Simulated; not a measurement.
## Field gradients at the nuclei in InSb under strain

The cell is a structure deposited in the COD, relaxed with PBE at fixed cell and then changed (z compressed by 2 %, ions relaxed).

```
CELL_PARAMETERS angstrom
5.35700 0.00000 0.00000
0.00000 5.71200 0.00000
0.00000 0.00000 3.00174
ATOMIC_POSITIONS crystal
In 0.00000 0.00000 0.17224
In 0.50000 0.50000 0.82776
Sb 0.50000 0.00000 0.71496
Sb 0.00000 0.50000 0.28504
```

Sites (sets of like atoms) are named by element and the number of their first atom in this list.

The numbers come from a DFT calculation (PBE, plane waves and PAW, scalar-relativistic, 420 eV cutoff, Γ-centred 9×8×15 k-points, Fermi–Dirac smearing 0.05 eV).

V_zz is the principal component of the electric field gradient with the largest magnitude, η = (V_xx − V_yy)/V_zz and C_Q = eQV_zz/h.

In-115: I = 9/2, Q = 772.0 mb; ¹²³Sb: I = 7/2, Q = -692.0 mb. Quadrupole moments are those of Pyykkö's year-2017 table.

Task: Give the quadrupolar parameters of the distinct sites.

Result: 

```csv
site,atoms (order as listed),first shell,V_zz (10²¹ V/m²),η,C_Q (MHz)
In,"1, 2","6 Sb at 2.88–3.14 Å, 2 In at 3.00 Å",-5.10,0.60,-95.2
Sb,"3, 4","6 In at 2.88–3.14 Å, 2 Sb at 3.00 Å; also 2 In at 3.91 Å",-12.25,0.95,205
```

With no gap above 0.1 eV, as in a metal, the gradients can converge slowly in k. Without spin–orbit coupling (the program notes it for In and Sb) the gradients can shift by some per cent, and by up to a factor of two, as the program warns. With these PAW files V_zz is typically within 2 to 3 % of all-electron values, but misses above 10 % occur on Sb. At this changed cell the PBE pressure is 16 GPa. Where η is near 1 the sign of V_zz means little.

The relaxation (2 steps) took 63 s of wall time (63 s of CPU time) and 0.89 GiB at its peak, on 1 thread of Intel Xeon Platinum 8259CL CPU @ 2.50GHz (Skylake/Cascade Lake) (x86_64; 16 cores open to the job, memory cap 3.0 GiB, no GPU), a shared host with a load of 0.4 a core.
